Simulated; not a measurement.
Computed with DFT PBE, scalar-relativistic, plane waves, PAW. The screen uses 420 eV, coarse Γ-centred meshes (up to 0.6 Å⁻¹ on the start cell), Gaussian smearing of 0.15 eV, tolerances of 0.08 eV/Å and 0.8 GPa and 16 steps at most, with the symmetry of each start kept. No spin polarisation. Energies are free energies per atom, good to about 0.1 eV/atom between metallic cells, end volumes are rough, and groups of ends are read at 0.1 Å.

Two unrelaxed guesses for SnTeS₄:

A.

```cif
data_structure
_symmetry_space_group_name_H-M 'I4/mmm'
_symmetry_Int_Tables_number 139
_cell_length_a 5.0809
_cell_length_b 5.0809
_cell_length_c 11.5956
_cell_angle_alpha 90.000
_cell_angle_beta 90.000
_cell_angle_gamma 90.000
_cell_volume 299.35
loop_
_atom_site_label
_atom_site_type_symbol
_atom_site_symmetry_multiplicity
_atom_site_Wyckoff_symbol
_atom_site_fract_x
_atom_site_fract_y
_atom_site_fract_z
_atom_site_occupancy
Sn1 Sn 2 b 0.50000 0.50000 0.00000 1
Te1 Te 2 a 0.00000 0.00000 0.00000 1
S1 S 4 e 0.50000 0.50000 0.20796 1
S2 S 4 d 0.00000 0.50000 0.25000 1
```

B.

```cif
data_structure
_symmetry_space_group_name_H-M 'Cmmm'
_symmetry_Int_Tables_number 65
_cell_length_a 8.5000
_cell_length_b 8.5000
_cell_length_c 3.9500
_cell_angle_alpha 90.000
_cell_angle_beta 90.000
_cell_angle_gamma 90.000
_cell_volume 285.39
loop_
_atom_site_label
_atom_site_type_symbol
_atom_site_symmetry_multiplicity
_atom_site_Wyckoff_symbol
_atom_site_fract_x
_atom_site_fract_y
_atom_site_fract_z
_atom_site_occupancy
Sn1 Sn 2 a 0.00000 0.00000 0.00000 1
Te1 Te 2 c 0.00000 0.50000 0.50000 1
S1 S 4 i 0.00000 0.30500 0.00000 1
S2 S 4 h 0.69500 0.50000 0.50000 1
```

**Question.** Which is lower as given, and which after relaxing?

**Answer.** As given, B is lower by 0.51 eV/atom. Relaxed, B is lower by 0.24 eV/atom, so the order holds. A goes from I4/mmm at 24.9 Å³/atom to I4/mmm at 22.5 Å³/atom and gains 0.30 eV/atom. B goes from Cmmm at 23.8 Å³/atom to Cmmm at 25.5 Å³/atom and gains 0.03 eV/atom. The closest pair in A goes from Sn–S at 2.41 Å to S–S at 2.42 Å. The closest pair in B goes from Sn–S and Te–S at 2.58 Å to Sn–S at 2.59 Å. At the end: counting S atoms around Sn and Te (those within 1.25 times the shortest such distance or 1.15 times the sum of covalent radii; the shortest distance is added where it is long for a bond), A has Sn 2 from 3.0 Å, Te 2 and B has Sn 6, Te 6. The lowest end among all the guesses of this search lies 0.21 eV/atom under the better of the two.

Spin–orbit coupling, which can matter for Te, is left out.

Cost: of two of the runs behind this (PBE cell relaxation; inputs of 6 atoms), the shorter took 14 s of wall time and the longer 28 s, on one thread of Intel Xeon at 2.7 GHz. Launch command: `dft run input.yaml --threads 1 --pin off --max-ram 2560MiB --backend cpu --events-out ev --progress --plain --runs-dir out`. The hosts were shared with other jobs. The program was a development build.
